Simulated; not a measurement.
Question: Write an input for a full relaxation of cell and atoms of LaHg2 with PBE (scalar-relativistic), a cutoff of 420 eV (density cutoff 4 times that), a Γ-centred 10×10×8 mesh and Gaussian smearing of 0.05 eV, without spin polarisation. Stop at forces under 0.01 eV/Å and stress under 0.04 GPa, or after 60 steps. Forces, stress and eigenvalues are wanted. The structure:
```
CELL_PARAMETERS angstrom
4.3701924615 0.0000000000 0.0000000000
-2.1850962308 3.7846976912 0.0000000000
0.0000000000 0.0000000000 4.7318786064
ATOMIC_POSITIONS crystal
La 0.0000000000 0.0000000000 0.0000000000
Hg 0.3333333333 0.6666666667 0.5000000000
Hg 0.6666666667 0.3333333333 0.5000000000
```

Answer: 
```yaml
crystal:
  lattice:
    - [4.3701924615, 0.0, 0.0]
    - [-2.1850962308, 3.7846976912, 0.0]
    - [0.0, 0.0, 4.7318786064]
  atoms:
    - { symbol: La, position: [0.0, 0.0, 0.0] }
    - { symbol: Hg, position: [0.3333333333, 0.6666666667, 0.5] }
    - { symbol: Hg, position: [0.6666666667, 0.3333333333, 0.5] }
basis:
  ecutwfc: 420
  ecutrho_ratio: 4
kpoints:
  mp_grid: { grid: [10, 10, 8] }
hamiltonian:
  xc: pbe
scf:
  occupations: { method: gaussian, width: 0.05 }
output:
  forces: true
  stress: true
  eigenvalues: true
relax:
  f_tol: 0.01
  max_steps: 60
  cell: { stress_tol: 0.04 }
```

Launched as:
```sh
dft run input.yaml --threads 2 --pin off --max-ram 2662MiB --backend cpu --events-out ev --progress --plain --runs-dir out
```

Run as written, it has 51 valence electrons, 1579 plane waves at Γ (in the final cell), 24 symmetry operations and 70 irreducible k-points; it took 89 SCF iterations in all. It ran for 2.2 min on 2 threads of Arm Neoverse N1, with other jobs on the host, peak memory 0.47 GiB.

The start was a prototype's sites filled with these elements; the Crystallography Open Database holds the compound in this structure.
